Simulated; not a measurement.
Computed with an electronic-structure code, DFT PBE, scalar-relativistic, plane waves, PAW. Settings: cutoff 420 eV, Γ-centred meshes spaced at most about 0.3 Å⁻¹, and about 0.25 Å⁻¹ or finer for metals (2π included), Gaussian smearing. No spin polarisation in the final relaxations.

Temperature and zero-point effects are left out.

Two forms of Ti₂SiN₃ were relaxed alike.

A. Space group P-3m1 (No. 164), trigonal, a = 2.897 Å, c = 7.508 Å. Ti is surrounded by 3 N at 2.03 Å, 3 N at 2.30 Å and 9 Ti at 2.85–2.90 Å; Si is surrounded by 6 N at 1.96 Å; N on a site of symmetry -3m has 6 Ti at 2.03 Å; N on a site of symmetry 3m has 3 Si at 1.96 Å and 3 Ti at 2.30 Å.

B. Space group I4/mmm (No. 139), tetragonal, a = 2.921 Å, c = 12.694 Å. Ti has 6 N at 2.11–2.29 Å and 8 Ti at 2.80–2.92 Å; Si is surrounded by 2 N at 1.82 Å and 4 N at 2.07 Å; around N on a site of symmetry 4mm lie 1 Si at 1.82 Å, 4 Ti at 2.11 Å and 1 Ti at 2.29 Å; N on a site of symmetry 4/mmm has 4 Si at 2.07 Å and 2 Ti at 2.23 Å.

Problem. Which is lower in energy, and by how much?

Solution. A is lower, by 52 meV/atom. A has Ti and Si ordered on rock salt sites, space group P-3m1 (No. 164), 9.1 Å³/atom and no gap on its mesh; B has Ti and Si ordered on rock salt sites, space group I4/mmm (No. 139), 9.0 Å³/atom and no gap. Counting N atoms around Si and Ti (those within 1.25 times the shortest such distance or 1.15 times the sum of covalent radii; a plus sign parts nearer from farther groups), A has Ti 3+3, Si 6 and B has Ti 6, Si 2+4. Both come from invented guesses.

With atoms moved at random, P-3m1 came back. Other cells relaxed within their symmetry can be saddle points.

Cost: of two of the runs behind this (PBE cell relaxation; inputs of 6 atoms), the shorter needed 29 s of wall time and the longer 2.2 min, on one thread of Intel Xeon Platinum 8488C (Sapphire Rapids). Launch command: `dft run input.yaml --threads 1 --pin off --max-ram 2560MiB --backend cpu --events-out ev --progress --plain --runs-dir out`. The hosts were shared, so the times are rough. The program was a development build.
